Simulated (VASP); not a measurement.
# HfS2 in VASP: single point with PBE

Aim: the single point of HfS2 with PBE.

All numbers are computed with VASP 6.6.1; they aren't measurements. Logs are shortened: lines on timing, memory, paths and dates and some standing lists are left out, and cuts for length are marked.

**1. The structure**

The cell holds a slab with vacuum, 9 atoms: a = 6.257 Å, b = 6.257 Å, c = 21.080 Å, α = 90.00°, β = 90.00°, γ = 120.00°.

The cell was built by a generator and needn't be a form met in nature.

**2. Single point, PBE**

File INCAR:

```
SYSTEM = HfS2
PREC = Accurate
ENCUT = 520
EDIFF = 1E-7
ISMEAR = 0
SIGMA = 0.04
LREAL = .False.
LASPH = .True.
NELM = 100
ALGO = Fast
ISIF = 2
LWAVE = .False.
LCHARG = .False.
LDIPOL = .True.
IDIPOL = 3
DIPOL = 0.5 0.5 0.422
GGA = PE
NBANDS = 43
```

File KPOINTS:

```
regular mesh
0
Gamma
  6 6 1
  0 0 0
```

File POSCAR:

```
HfS2
1.0
    0.0000000000      6.2572776122      0.0000000000
   -5.4189613707     -3.1286388061      0.0000000000
    0.0000000000      0.0000000000     21.0800000000
S Hf
6 3
Direct
    0.6666670000      0.6666670000      0.3526498209
    0.3335122197      1.0007251985      0.3526484804
    0.9994619152      0.3335173402      0.3526508782
    0.3328275144      0.3339025830      0.4908946216
    1.0005376205      0.6673592316      0.4908938338
    0.6662748833      0.9996438594      0.4908926311
    0.3332182711      0.6669722253      0.4215209303
   -0.0001186223      0.0003016780      0.4217202133
    0.6665436139      0.3336307829      0.4216897362
```

Potentials or basis: VASP PAW PBE potentials, release 64 (S, Hf_pv).

Run with:

```
$ cat potpaw_PBE.64/S/POTCAR potpaw_PBE.64/Hf_pv/POTCAR > POTCAR
$ mpirun -np 1 vasp_std > vasp.out
```

OUTCAR:

```text
SYSTEM = HfS2
   PREC = Accurate
   ENCUT = 520
   EDIFF = 1E-7
   ISMEAR = 0
   LREAL = .False.
   LASPH = .True.
   NELM = 100
   ISIF = 2
   GGA = PE

 ion  position               nearest neighbor table
   1  0.667  0.667  0.353-   9 2.54   7 2.54   8 2.54
   2  0.334  0.001  0.353-   9 2.54   7 2.54   8 2.54
   3  0.999  0.334  0.353-   9 2.54   7 2.54   8 2.54
   4  0.333  0.334  0.491-   8 2.54   7 2.55   9 2.55
   5  0.001  0.667  0.491-   8 2.54   7 2.54   9 2.55
   6  0.666  1.000  0.491-   8 2.54   7 2.54   9 2.55
   7  0.333  0.667  0.422-   1 2.54   3 2.54   2 2.54   6 2.54   5 2.54   4 2.55   9 3.61   8 3.61
                             8 3.61   9 3.61   8 3.61   9 3.61
   8  1.000  0.000  0.422-   2 2.54   3 2.54   1 2.54   5 2.54   6 2.54   4 2.54   9 3.61   7 3.61
                             7 3.61   9 3.61   9 3.61   7 3.61
   9  0.667  0.334  0.422-   2 2.54   3 2.54   1 2.54   6 2.55   4 2.55   5 2.55   7 3.61   8 3.61
                             8 3.61   7 3.61   8 3.61   7 3.61

  LATTYP: Found a hexagonal cell.
 ALAT       =     6.2572776122
 C/A-ratio  =     3.3688772189

  Lattice vectors:

 A1 = (   0.0000000000,   6.2572776122,   0.0000000000)
 A2 = (  -5.4189613707,  -3.1286388061,   0.0000000000)
 A3 = (   0.0000000000,   0.0000000000,  21.0800000000)

Analysis of symmetry for initial positions (statically):
=====================================================================
 Subroutine PRICEL returns:
 Original cell was already a primitive cell.

 Routine SETGRP: Setting up the symmetry group for a
 hexagonal supercell.

 Subroutine GETGRP returns: Found  3 space group operations
 (whereof  1 operations were pure point group operations)
 out of a pool of 24 trial point group operations.

The static configuration has the point symmetry C_1 .
 The point group associated with its full space group is C_3 .

Analysis of symmetry for dynamics (positions and initial velocities):
=====================================================================
 Subroutine PRICEL returns:
 Original cell was already a primitive cell.

 Routine SETGRP: Setting up the symmetry group for a
 hexagonal supercell.

 Subroutine GETGRP returns: Found  3 space group operations
 (whereof  1 operations were pure point group operations)
 out of a pool of 24 trial point group operations.

The dynamic configuration has the point symmetry C_1 .
 The point group associated with its full space group is C_3 .

 Subroutine INISYM returns: Found  3 space group operations
 (whereof  1 operations are pure point group operations),
 and found     1 'primitive' translations

----------------------------------------------------------------------------------------

                                     Primitive cell

  volume of cell :     714.7795

  direct lattice vectors                    reciprocal lattice vectors
     0.000000000  6.257277612  0.000000000    -0.092268604  0.159813910  0.000000000
    -5.418961371 -3.128638806  0.000000000    -0.184537208  0.000000000  0.000000000
     0.000000000  0.000000000 21.080000000     0.000000000  0.000000000  0.047438330

  length of vectors
     6.257277612  6.257277612 21.080000000     0.184537208  0.184537208  0.047438330

  position of ions in fractional coordinates (direct lattice)
     0.666667000  0.666667000  0.352649821
     0.333512220  0.000725198  0.352648480
     0.999461915  0.333517340  0.352650878
     0.332827514  0.333902583  0.490894622
     0.000537620  0.667359232  0.490893834
     0.666274883  0.999643859  0.490892631
     0.333218271  0.666972225  0.421520930
     0.999881378  0.000301678  0.421720213
     0.666543614  0.333630783  0.421689736

  ion indices of the primitive-cell ions
   primitive index   ion index
                 1           1
                 2           2
                 3           3
                 4           4
                 5           5
                 6           6
                 7           7
                 8           8
                 9           9

----------------------------------------------------------------------------------------

 KPOINTS: regular mesh

Automatic generation of k-mesh.
 Grid dimensions read from file:
 generate k-points for:    6    6    1

 Generating k-lattice:

  Cartesian coordinates                     Fractional coordinates (reciprocal lattice)
    -0.015378101  0.026635652  0.000000000     0.166666667  0.000000000  0.000000000
    -0.030756201  0.000000000  0.000000000     0.000000000  0.166666667  0.000000000
     0.000000000  0.000000000  0.047438330     0.000000000  0.000000000  1.000000000

  Length of vectors
     0.030756201  0.030756201  0.047438330

  Shift w.r.t. Gamma in fractional coordinates (k-lattice)
     0.000000000  0.000000000  0.000000000

 Subroutine IBZKPT returns following result:
 ===========================================

 Found      8 irreducible k-points:

 Following reciprocal coordinates:
            Coordinates               Weight
  0.000000  0.000000  0.000000      1.000000
  0.166667 -0.000000  0.000000      6.000000
  0.333333 -0.000000  0.000000      6.000000
  0.500000 -0.000000  0.000000      3.000000
  0.166667  0.166667  0.000000      6.000000
  0.333333  0.166667  0.000000      6.000000
 -0.333333  0.500000  0.000000      6.000000
  0.333333  0.333333  0.000000      2.000000
   k-points           NKPTS =      8   k-points in BZ     NKDIM =      8   number of bands    NBANDS=     43
   number of dos      NEDOS =    301   number of ions     NIONS =      9
   total plane-waves  NPLWV = 368640
   dimension x,y,z NGX =    48 NGY =   48 NGZ =  160
   dimension x,y,z NGXF=    96 NGYF=   96 NGZF=  320
   ions per type =               6   3
   NGX,Y,Z   is equivalent  to a cutoff of  12.75, 12.75, 12.62 a.u.
   NGXF,Y,Z  is equivalent  to a cutoff of  25.51, 25.51, 25.24 a.u.
 SYSTEM =  HfS2
   PREC   = accura    normal or accurate (medium, high low for compatibility)
   ISTART =      0    job   : 0-new  1-cont  2-samecut
   ICHARG =      2    charge: 1-file 2-atom 10-const
   ISPIN  =      1    spin polarized calculation?
   LNONCOLLINEAR =      F non collinear calculations
   LSORBIT =      F    spin-orbit coupling
   LASPH  =      T    aspherical Exc in radial PAW
   ENCUT  =  520.0 eV  38.22 Ry    6.18 a.u.  11.63 11.63 39.19*2*pi/ulx,y,z
   NELM   =    100;   NELMIN=  2; NELMDL= -5     # of ELM steps
   EDIFF  = 0.1E-06   stopping-criterion for ELM
   LREAL  =      F    real-space projection
   EDIFFG = 0.1E-05   stopping-criterion for IOM
   NSW    =      0    number of steps for IOM
   IBRION =     -1    ionic relax: 0-MD 1-quasi-New 2-CG
   NFREE  =      0    steps in history (QN), initial steepest desc. (CG)
   ISIF   =      2    stress and relaxation
   ISYM   =      2    0-nonsym 1-usesym 2-fastsym
   POTIM  = 0.5000    time-step for ionic-motion
   TEBEG  =    0.0;   TEEND  =   0.0 temperature during run
   PSTRESS=    0.0 pullay stress
   NELECT =      66.0000    total number of electrons
   NUPDOWN=      -1.0000    fix difference up-down
   EMIN   =  10.00;   EMAX   =-10.00  energy-range for DOS
   EFERMI =   0.00;   METHOD = LEGACY
   ISMEAR =     0;   SIGMA  =   0.04  broadening in eV -4-tet -1-fermi 0-gaus
   EFERMI_NEDOS =   21; number of points for ismear=-14 and -15
   IALGO  =     68    algorithm
   IMIX   =      4    mixing-type and parameters
     AMIX     =   0.40;   BMIX     =  1.00
     AMIX_MAG =   1.60;   BMIX_MAG =  1.00
  volume/ion in A,a.u.               =      79.42       535.95
  Fermi-wavevector in a.u.,A,eV,Ry     =   0.739944  1.398291  7.449420  0.547517
  Thomas-Fermi vector in A             =   1.834228
   LORBIT       =      0    0 simple, 1 ext, 2 COOP (PROOUT), +10 PAW based schemes
   GGA     = PE    functional components
   LHFCALC =     F    Hartree Fock is set to
   AEXX    =    0.0000 exact exchange contribution
   IVDW    =     0    specifies the selected vdW correction
   LEPSILON=     F    determine dielectric tensor
   LRPA    =     F    only Hartree local field effects (RPA)
 non-spin polarized calculation
 RMM-DIIS sequential band-by-band and
 Gauss-broadening in eV      SIGMA  =   0.04
  energy-cutoff  :      520.00
  volume of cell :      714.78
 maximum number of plane-waves:     19268
 NGX is ok and might be reduce to    48
   NGX = 23   NGY = 23   NGZ = 79

 number of electron      65.9999994 magnetization

 dipolmoment           0.000000      0.000000      0.003350 electrons x Angstroem

 Free energy of the ion-electron system (eV)
  ---------------------------------------------------
  ext. energy  EPLUGINS =         0.00000000
  ---------------------------------------------------
  free energy    TOTEN  =       -68.75619691 eV

  energy without entropy =      -68.75619691  energy(sigma->0) =      -68.75619691

 E-fermi :  -3.4600     XC(G=0):  -3.1516

 val. band max:       -3.6588632482   @ k =   0.0000   0.0000   0.0000
 cond. band min:      -2.4494523672   @ k =   0.5000  -0.0000   0.0000
 fundamental gap:      1.2094108810
 Fermi energy:        -3.4600442775

 k-point     1 :       0.0000    0.0000    0.0000
  band No.  band energies     occupation
      1     -34.3367      2.00000
      2     -34.3367      2.00000
      3     -34.3342      2.00000
      4     -34.3341      2.00000
      5     -34.3094      2.00000
      6     -34.2662      2.00000
[... 35 lines left out ...]
     42      -0.0313      0.00000
     43       1.6687      0.00000

 k-point     2 :       0.1667   -0.0000    0.0000
  band No.  band energies     occupation
      1     -34.3673      2.00000
      2     -34.3584      2.00000
      3     -34.3060      2.00000
      4     -34.2996      2.00000
      5     -34.2949      2.00000
      6     -34.2678      2.00000
[... 268 lines left out ...]
 k-point     8 :       0.3333    0.3333    0.0000
  band No.  band energies     occupation
      1     -34.3492      2.00000
      2     -34.3479      2.00000
      3     -34.3471      2.00000
      4     -34.2815      2.00000
      5     -34.2797      2.00000
      6     -34.2768      2.00000
[... 35 lines left out ...]
     42       0.3303      0.00000
     43       2.0922      0.00000

------------------------ aborting loop because EDIFF is reached ----------------------------------------

 vacuum level on the upper side and lower side of the slab       (xc-potential included)        -0.057        -0.074

  FORCE on cell =-STRESS in cart. coord.  units (eV):
  Direction    XX          YY          ZZ          XY          YZ          ZX
  --------------------------------------------------------------------------------------
  -------------------------------------------------------------------------------------
  Total        1.8521422      1.8521422      0.0936034     -0.0000001      0.0000000      0.0000000
  in kB        4.1515743      4.1515743      0.2098119     -0.0000003      0.0000000      0.0000000
  external PRESSURE =       2.8376535 kB  Pullay stress =       0.0000000 kB

 VOLUME and BASIS-vectors are now :
 -----------------------------------------------------------------------------
  energy-cutoff  :      520.00
  volume of cell :      714.78
      direct lattice vectors                 reciprocal lattice vectors
     0.000000000  6.257277612  0.000000000    -0.092268604  0.159813910  0.000000000
    -5.418961371 -3.128638806  0.000000000    -0.184537208  0.000000000  0.000000000
     0.000000000  0.000000000 21.080000000     0.000000000  0.000000000  0.047438330

 POSITION                                       TOTAL-FORCE (eV/Angst)
 -----------------------------------------------------------------------------------
     -3.61264      2.08576      7.43386        -0.010099     -0.002389     -0.041360
     -0.00393      2.08461      7.43383         0.007119     -0.007552     -0.041360
     -1.80732      5.21046      7.43388         0.002980      0.009941     -0.041360
     -1.80941      1.03793     10.34806         0.006683      0.021728     -0.007005
     -3.61639     -2.08456     10.34804         0.015476     -0.016652     -0.007005
     -5.41703      1.04154     10.34802        -0.022159     -0.005076     -0.007005
     -3.61430     -0.00168      8.88566         0.000000      0.000000      0.040815
     -0.00163      6.25559      8.88986         0.000000     -0.000000      0.037481
     -1.80793      3.12694      8.88922         0.000000     -0.000000      0.066800
 -----------------------------------------------------------------------------------
    total drift:                                0.014203      0.033069      0.000262

  FREE ENERGIE OF THE ION-ELECTRON SYSTEM (eV)
  ---------------------------------------------------
  free  energy   TOTEN  =       -68.7561969133 eV

  energy  without entropy=      -68.7561969133  energy(sigma->0) =      -68.75619691

 vacuum level on the upper side and lower side of the slab         2.633         2.616
```

Wall time 8.9 min (1 thread of Intel Xeon 6975P-C (Granite Rapids), shared host); peak memory 0.84 GiB.

Results:

```yaml
Free_energy: -68.7562 eV
Largest_force: 0.067 eV/Å
Band_gap_on_the_k_mesh: 1.21 eV
```

Forces in eV/Å, atoms in the order of the input:
```
S   -0.010 -0.002 -0.041
S    0.007 -0.008 -0.041
S    0.003  0.010 -0.041
S    0.007  0.022 -0.007
S    0.015 -0.017 -0.007
S   -0.022 -0.005 -0.007
Hf   0.000  0.000  0.041
Hf   0.000  0.000  0.037
Hf   0.000  0.000  0.067
```

Caveat: spin-orbit coupling is left out, which moves the levels of the heavy elements.
